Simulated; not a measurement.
This Cd4TeSe3 structure is the end of a relaxation. The cell was found from a structure generator's guess, not taken from experiment.

Method: DFT PBE, scalar-relativistic, plane waves, PAW. Cutoff 420 eV, Γ-centred mesh, Gaussian smearing, no spin polarisation.

```
CELL_PARAMETERS angstrom
6.30232 0.00000 0.00000
0.00000 6.30232 0.00000
0.00000 0.00000 6.30232
ATOMIC_POSITIONS crystal
Cd 0.74159 0.74159 0.25841
Cd 0.74159 0.25841 0.74159
Cd 0.25841 0.74159 0.74159
Cd 0.25841 0.25841 0.25841
Te 0.00000 0.00000 0.00000
Se 0.00000 0.50000 0.50000
Se 0.50000 0.00000 0.50000
Se 0.50000 0.50000 0.00000
```

The zero of energy is the elements' standard structures at the same level; no fitted shifts are applied.

Problem. Find its symmetry and describe it.

Solution. P-43m (No. 215), with Te and Se ordered on zinc blende sites. Conventional cell: a = 6.302 Å. Cd has 3 Se at 2.70 Å and 1 Te at 2.82 Å; Te is surrounded by 4 Cd at 2.82 Å; Se has 4 Cd at 2.70 Å.

Problem. What is its formation energy per atom?

Solution. −0.580 eV/atom. A negative formation energy is needed for stability but isn't enough: competing phases decide.

Problem. Is it a metal?

Solution. No, the gap on the 6×6×6 mesh is 0.43 eV.

The last run used a 6×6×6 mesh for its 8-atom cell and Gaussian smearing of 0.02 eV. These runs have no spin–orbit coupling, which can matter for Te. Kohn–Sham gaps at this level usually fall short of measured ones. The missing spin–orbit coupling can work the other way here. The reference forms of Se and Te are held partly by dispersion forces, which this level lacks. Symmetry constrained the relaxation, so the result can be a saddle point.

Wall-clock times with 8 atoms in the input, where recorded: PBE single point, 2.8 s; PBE cell relaxation, 11 s. They ran on 4 threads of Intel Xeon 6975P-C (Granite Rapids). Launch command: `dft run input.yaml --threads 4 --pin off --max-ram 8192MiB --backend cpu --events-out ev --progress --plain --runs-dir out`. The times give a sense of scale, and aren't a controlled comparison. The hosts were shared with other jobs. The program was a development build.
